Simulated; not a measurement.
All numbers below come from DFT PBE, scalar-relativistic, plane waves, PAW. All cells share a 420 eV cutoff and Γ-centred k meshes spaced at most about 0.3 Å⁻¹ (about 0.25 or finer for metals, 2π included). No spin polarisation.

Temperature and zero-point effects are left out.

Two relaxed structures of Sn2Bi2S:

A.

```
CELL_PARAMETERS angstrom
5.43778 0.00000 0.00000
0.00000 5.43778 0.00000
0.00000 0.00000 8.41547
ATOMIC_POSITIONS crystal
Sn 0.50000 0.00000 0.00000
Sn 0.00000 0.50000 0.00000
Bi 0.50000 0.50000 0.67138
Bi 0.50000 0.50000 0.32862
S 0.50000 0.50000 0.00000
```

B.

```
CELL_PARAMETERS angstrom
5.25982 0.00000 0.00000
-2.62991 4.55514 0.00000
0.00000 0.00000 8.55212
ATOMIC_POSITIONS crystal
Sn 0.33333 0.66667 0.50000
Sn 0.66667 0.33333 0.50000
Bi 0.00000 0.00000 0.70260
Bi 0.00000 0.00000 0.29740
S 0.00000 0.00000 0.00000
```

Question: Which would you expect to be lower, and how large is the difference?

Answer: B is lower, by 0.38 eV/atom. A has space group P4/mmm (No. 123), 49.8 Å³/atom and no gap on its mesh; B has space group P6/mmm (No. 191), 41.0 Å³/atom and no gap. Counting Bi or Sn atoms around S (for each partner element, those within 1.25 times its shortest distance or 1.15 times the sum of covalent radii, where it is the nearest in units of that sum or under 1.3), A has S 6 and B has S 2. The denser one is the lower, and pressure would at first widen the difference. Even the lower one lies +0.26 eV/atom against the reference forms of the elements (uncorrected), so neither is stable at this level. Both come from invented guesses. The lowest form computed isn't among them: it has space group P-3m1 (No. 164), 29.4 Å³/atom and lies 190 meV/atom below the best shown.

Spin–orbit coupling, which can matter for Bi, is left out. Cells relaxed within their symmetry can be saddle points. Some structure types and database cells were kept out of the candidates from the start, so a known form may be missing.
